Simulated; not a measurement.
## Structure relaxation of Tl2H

Level of theory: DFT PBE, scalar-relativistic, plane waves, PAW. Cutoff 420 eV, Γ-centred k mesh, Gaussian smearing, no spin polarisation in the final step.

The start puts Tl2H on the sites of a reported YCd2 cell (P-3m1, No. 164), with H in place of Y, Tl in place of Cd, at a guessed volume.

```
CELL_PARAMETERS angstrom
4.64927 0.00000 0.00000
-2.32464 4.02639 0.00000
0.00000 0.00000 3.33411
ATOMIC_POSITIONS crystal
Tl 0.33333 0.66667 0.47830
Tl 0.66667 0.33333 0.52170
H 0.00000 0.00000 0.00000
```

Steps on the 6×6×6 mesh (3 atoms). 12 of 34 steps are shown, and the free energy counts from the last. Trial steps that were taken back and renewals of the plane-wave basis can be among the rows.

| step | ΔF (meV/atom) | V (Å³/atom) | P (GPa) | largest force component (eV/Å) |
| --- | --- | --- | --- | --- |
| 1 | 682.6 | 20.80 | 12.35 | 0.293 |
| 4 | 338.5 | 26.04 | -0.82 | 0.581 |
| 7 | 175.1 | 24.24 | -0.02 | 0.249 |
| 10 | 153.8 | 23.98 | -0.30 | 0.005 |
| 13 | 152.3 | 23.47 | 0.02 | 0.000 |
| 16 | 113.7 | 23.89 | 0.41 | 0.021 |
| 19 | 82.7 | 23.49 | 0.19 | 0.077 |
| 22 | 75.4 | 22.69 | 0.16 | 0.054 |
| 25 | 43.3 | 22.83 | 0.97 | 0.030 |
| 28 | 13.2 | 23.03 | 0.40 | 0.046 |
| 31 | 3.9 | 23.18 | -0.13 | 0.007 |
| 34 | 0.0 | 23.34 | 0.02 | 0.011 |

A final relaxation ran on a 12×12×8 mesh. The relaxed crystal, P-3m1 (No. 164):

```cif
data_structure
_symmetry_space_group_name_H-M 'P-3m1'
_symmetry_Int_Tables_number 164
_cell_length_a 3.5776
_cell_length_b 3.5776
_cell_length_c 6.3364
_cell_angle_alpha 90.000
_cell_angle_beta 90.000
_cell_angle_gamma 120.000
_cell_volume 70.24
loop_
_atom_site_label
_atom_site_type_symbol
_atom_site_symmetry_multiplicity
_atom_site_Wyckoff_symbol
_atom_site_fract_x
_atom_site_fract_y
_atom_site_fract_z
_atom_site_occupancy
Tl1 Tl 2 d 0.33333 0.66667 0.24785 1
H1 H 1 a 0.00000 0.00000 0.00000 1
```

| Property | Result |
| --- | --- |
| Volume per atom | 23.41 Å³ |
| Density | 9.69 g/cm³ |
| Energy over the elements | 0.26 eV/atom |
| Gap on the 12×12×8 mesh | 0 eV (a metal) |

The zero of energy is the elements' standard structures at the same level (H₂ as a molecule); no fitted shifts are applied.

The final run used a 12×12×8 mesh on its 3-atom cell and 0.10 eV smearing. For metals, differences of a few meV/atom aren't resolved. Spin–orbit coupling is left out.

Symmetry constrained the relaxation, so the result can be a saddle point.

Cost: 3 runs of about 1.8 core-minutes in all, on Arm Neoverse V2 (shared hosts).